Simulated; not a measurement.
Theory: DFT PBE, scalar-relativistic, plane waves, PAW. All cells share a 420 eV cutoff and Γ-centred k meshes spaced at most about 0.3 Å⁻¹ (about 0.25 or finer for metals, 2π included). No spin polarisation.

Temperature and zero-point effects are left out.

Compare these two cells of Ti₄Mo, each relaxed at this level.

A.

```cif
data_structure
_symmetry_space_group_name_H-M 'I4/m'
_symmetry_Int_Tables_number 87
_cell_length_a 7.2543
_cell_length_b 7.2543
_cell_length_c 3.2103
_cell_angle_alpha 90.000
_cell_angle_beta 90.000
_cell_angle_gamma 90.000
_cell_volume 168.94
loop_
_atom_site_label
_atom_site_type_symbol
_atom_site_symmetry_multiplicity
_atom_site_Wyckoff_symbol
_atom_site_fract_x
_atom_site_fract_y
_atom_site_fract_z
_atom_site_occupancy
Ti1 Ti 8 h 0.09060 0.71954 0.50000 1
Mo1 Mo 2 a 0.00000 0.00000 0.00000 1
```

B.

```cif
data_structure
_symmetry_space_group_name_H-M 'I4/mmm'
_symmetry_Int_Tables_number 139
_cell_length_a 3.1710
_cell_length_b 3.1710
_cell_length_c 16.7922
_cell_angle_alpha 90.000
_cell_angle_beta 90.000
_cell_angle_gamma 90.000
_cell_volume 168.85
loop_
_atom_site_label
_atom_site_type_symbol
_atom_site_symmetry_multiplicity
_atom_site_Wyckoff_symbol
_atom_site_fract_x
_atom_site_fract_y
_atom_site_fract_z
_atom_site_occupancy
Ti1 Ti 4 e 0.00000 0.00000 0.19744 1
Ti2 Ti 4 e 0.50000 0.50000 0.08864 1
Mo1 Mo 2 a 0.00000 0.00000 0.00000 1
```

Question: Which is lower in energy, and by how much?

Answer: A is lower, by 51 meV/atom. A has Ti and Mo ordered on bcc sites, space group I4/m (No. 87), 16.9 Å³/atom and no gap on its mesh; B has Ti and Mo ordered on bcc sites, space group I4/mmm (No. 139), 16.9 Å³/atom and no gap. Counting all near atoms (those within 1.25 times the shortest distance at each site; a plus sign parts nearer from farther groups), A has Ti 12, Mo 8+2 and B has Ti 13, Mo 8+6. In A, around Ti lie 2 Mo at 2.67 Å, 8 Ti at 2.85–3.02 Å, 2 Ti at 3.21 Å, 1 Mo at 3.37 Å and 1 Ti at 3.45 Å; Mo is surrounded by 8 Ti at 2.67 Å, 2 Mo at 3.21 Å and 4 Ti at 3.37 Å. In B, Ti on its first site is surrounded by 8 Ti at 2.85–2.89 Å, 4 Ti at 3.17 Å, 1 Mo at 3.32 Å and 1 Ti at 3.59 Å; Ti on its second site has 4 Mo at 2.69 Å, 5 Ti at 2.89–2.98 Å, 4 Ti at 3.17 Å and 1 Ti at 3.59 Å; Mo is surrounded by 8 Ti at 2.69 Å, 4 Mo at 3.17 Å and 2 Ti at 3.32 Å. Both come from invented guesses.

Cells relaxed within their symmetry can be saddle points.
